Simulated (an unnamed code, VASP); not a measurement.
**Two plane-wave programs on C9N**

```
C N
1.0
     7.39800    0.00000    0.00000
    -3.69900    6.40686    0.00000
     0.00000    0.00000   13.00000
C N
18 2
Direct
  0.99980 0.99444 0.06328
  0.22082 0.10640 0.06328
  0.99978 0.32777 0.06324
  0.22082 0.43976 0.06326
  0.99978 0.66111 0.06328
  0.22082 0.77309 0.06329
  0.33310 0.99444 0.06328
  0.55417 0.10642 0.06325
  0.33312 0.32778 0.06327
  0.55415 0.43973 0.06325
  0.33313 0.66111 0.06327
  0.55415 0.77308 0.06328
  0.66647 0.99444 0.06326
  0.88748 0.10642 0.06325
  0.66643 0.32775 0.06323
  0.88749 0.43973 0.06324
  0.66645 0.66109 0.06330
  0.88750 0.77307 0.06330
  0.77818 0.42372 0.35344
  0.72417 0.53748 0.36160
```

Alike in both runs: functional PBE; k mesh 2 × 2 × 1; occupations gaussian, width 0.02 eV; no spin polarisation.

The unnamed code relaxed the structure, and its values are those at the end. VASP's run is a single point on that final structure, the one shown.

|  | VASP | unnamed code |
| --- | --- | --- |
| version | VASP 6.6.1 | unnamed code |
| potentials or method | VASP PAW PBE potentials, release 64 (C, N) | scalar-relativistic, plane waves, PAW |
| plane-wave cutoff (eV) | 520 | 420 |
| valence electrons in the cell | 82 | 82 |

|  | VASP | unnamed code | unnamed code less VASP |
| --- | --- | --- | --- |
| gap on the k mesh at the Fermi level (eV) | 0.16 | 0.16 | 0.000 |
| rms of the force components (eV/Å) | 0.312 | 0.008 | -0.3039 |

One of these differences is far larger than is usual between the two programs; its cause wasn't traced. The unnamed code warned: «xc_potential_rough_in_thin_density».

Caveats: the k mesh is coarse (spacing up to 0.49 Å⁻¹), so the values aren't converged; the standard files for N, O and F lose accuracy on very short bonds. PBE gaps usually lie below the measured ones, often by a third to a half.

Cost of the runs:

- unnamed code: 112 s of wall time on 1 thread of an Intel Xeon Platinum 8488C (Sapphire Rapids), started by `dft run input.yaml --threads 1 --pin off --max-ram 3072MiB --backend cpu --events-out ev --progress --plain --runs-dir out`.

Each time is that of a single run on a shared host, so it is rough. The unnamed code's time covers its whole relaxation, of 16 steps. The unnamed code was a development build.
